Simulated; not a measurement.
Below is a relaxed structure of ScS. The cell was found from a structure generator's guess, not taken from experiment.

Level of theory: DFT PBE, scalar-relativistic, plane waves, PAW. Cutoff 420 eV, Γ-centred mesh, Gaussian smearing, collinear spin.

```
Sc S
1.0
     3.23654    0.00000    0.00000
     0.00000    3.23654    0.00000
     0.00000    0.00000    3.23654
Sc S
1 1
Direct
  0.50000 0.50000 0.50000
  0.00000 0.00000 0.00000
```

Energies over the elements count from the elements' standard structures at the same level, with no fitted energy shifts.

Problem. Find its symmetry and describe it.

Solution. Pm-3m (No. 221), the caesium chloride type. Conventional cell: a = 3.237 Å. Sc is surrounded by 8 S at 2.80 Å and 6 Sc at 3.24 Å; around S lie 8 Sc at 2.80 Å and 6 S at 3.24 Å.

Problem. How far does it lie from the elements in energy?

Solution. −1.50 eV/atom. It lies below the elements, which doesn't yet make it stable against other compounds or structures.

Problem. Is it a metal?

Solution. Yes, bands cross the Fermi level on the 18×18×18 mesh.

Problem. Which magnetic moments does it keep?

Solution. 0.30 μB per atom net, the space between the atoms included; by site: Sc 0.4 μB.

The last run used collinear spin, an 18×18×18 mesh for its 2-atom cell and Gaussian smearing of 0.10 eV. The reference form of S is held partly by dispersion forces, which this level lacks. Another magnetic order may lie lower. A structure relaxed within its symmetry needn't be a true minimum.

Wall time of the runs with 2 atoms in the input, where recorded: PBE single point (2 runs), 1.1 to 2.2 s each; PBE cell relaxation (3 runs), 1.5 to 47 s each. They ran on one thread of Arm Neoverse V2. Launch command: `dft run input.yaml --threads 1 --pin off --max-ram 2048MiB --backend cpu --events-out ev --progress --plain --runs-dir out`. Each time covers all that its run computed. The hosts were shared, so the times are rough. The program was a development build.
